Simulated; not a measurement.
Computed with an electronic-structure code, DFT PBE, scalar-relativistic, plane waves, PAW. All cells share a 420 eV cutoff and Γ-centred k meshes spaced about 0.3 Å⁻¹ or finer (0.25 for metals, 2π included). No spin polarisation in the final relaxations.

Temperature and zero-point effects are left out. All come from trial cells, and lower structures may exist.

**Question.** Order these relaxed structures of BiSbS₄ by energy, lowest first, with the energy over the lowest of them.
A.

```cif
data_structure
_symmetry_space_group_name_H-M 'P2/c'
_symmetry_Int_Tables_number 13
_cell_length_a 6.3775
_cell_length_b 6.9699
_cell_length_c 6.8064
_cell_angle_alpha 90.000
_cell_angle_beta 99.499
_cell_angle_gamma 90.000
_cell_volume 298.40
loop_
_atom_site_label
_atom_site_type_symbol
_atom_site_symmetry_multiplicity
_atom_site_Wyckoff_symbol
_atom_site_fract_x
_atom_site_fract_y
_atom_site_fract_z
_atom_site_occupancy
Sb1 Sb 2 e 0.00000 0.85102 0.75000 1
Bi1 Bi 2 f 0.50000 0.68582 0.25000 1
S1 S 4 g 0.76163 0.57743 0.59581 1
S2 S 4 g 0.23594 0.91327 0.48189 1
```

B.

```cif
data_structure
_symmetry_space_group_name_H-M 'P2/m'
_symmetry_Int_Tables_number 10
_cell_length_a 6.7218
_cell_length_b 3.8163
_cell_length_c 6.8156
_cell_angle_alpha 90.000
_cell_angle_beta 92.097
_cell_angle_gamma 90.000
_cell_volume 174.72
loop_
_atom_site_label
_atom_site_type_symbol
_atom_site_symmetry_multiplicity
_atom_site_Wyckoff_symbol
_atom_site_fract_x
_atom_site_fract_y
_atom_site_fract_z
_atom_site_occupancy
Sb1 Sb 1 f 0.00000 0.50000 0.50000 1
Bi1 Bi 1 a 0.00000 0.00000 0.00000 1
S1 S 2 m 0.77699 0.00000 0.63611 1
S2 S 2 n 0.22733 0.50000 0.79983 1
```

C.

```cif
data_structure
_symmetry_space_group_name_H-M 'P-3m1'
_symmetry_Int_Tables_number 164
_cell_length_a 3.8176
_cell_length_b 3.8176
_cell_length_c 12.9805
_cell_angle_alpha 90.000
_cell_angle_beta 90.000
_cell_angle_gamma 120.000
_cell_volume 163.83
loop_
_atom_site_label
_atom_site_type_symbol
_atom_site_symmetry_multiplicity
_atom_site_Wyckoff_symbol
_atom_site_fract_x
_atom_site_fract_y
_atom_site_fract_z
_atom_site_occupancy
Sb1 Sb 1 b 0.00000 0.00000 0.50000 1
Bi1 Bi 1 a 0.00000 0.00000 0.00000 1
S1 S 2 d 0.66667 0.33333 0.61667 1
S2 S 2 d 0.66667 0.33333 0.12660 1
```

**Answer.** B (0 meV/atom), C (66 meV/atom), A (78 meV/atom). Forms: B Sb and Bi ordered on cadmium iodide sites, P2/m; C Sb and Bi ordered on cadmium iodide sites, P-3m1; A P2/c. Counting S atoms around Bi and Sb (those within 1.25 times the shortest such distance or 1.15 times the sum of covalent radii, 1.27 where that leaves under three): B has Bi 6, Sb 6; C has Bi 6, Sb 6; A has Bi 6, Sb 6.

The k mesh leaves some 4 meV/atom of noise in the energy of each metallic cell. Weakly bound directions are ill-defined at this level, which has no dispersion term (P2/m, P-3m1), and this can change margins and order among such cells. These runs have no spin–orbit coupling, which can matter for Bi and Sb. With atoms moved at random, P2/m came back. Without a clear test, and held by symmetry: P-3m1 and P2/c. Some types were kept out of the candidates beforehand, so the set may lack a known form.

Run times: 6 of the runs behind this (PBE cell relaxation; inputs of 6 to 12 atoms) took 18 s to 18 min of wall time each (median 96 s), on one thread of AMD EPYC (Zen 3). Launch command: `dft run input.yaml --threads 1 --pin off --max-ram 2560MiB --backend cpu --events-out ev --progress --plain --runs-dir out`. The hosts were shared, and the program was a development build.
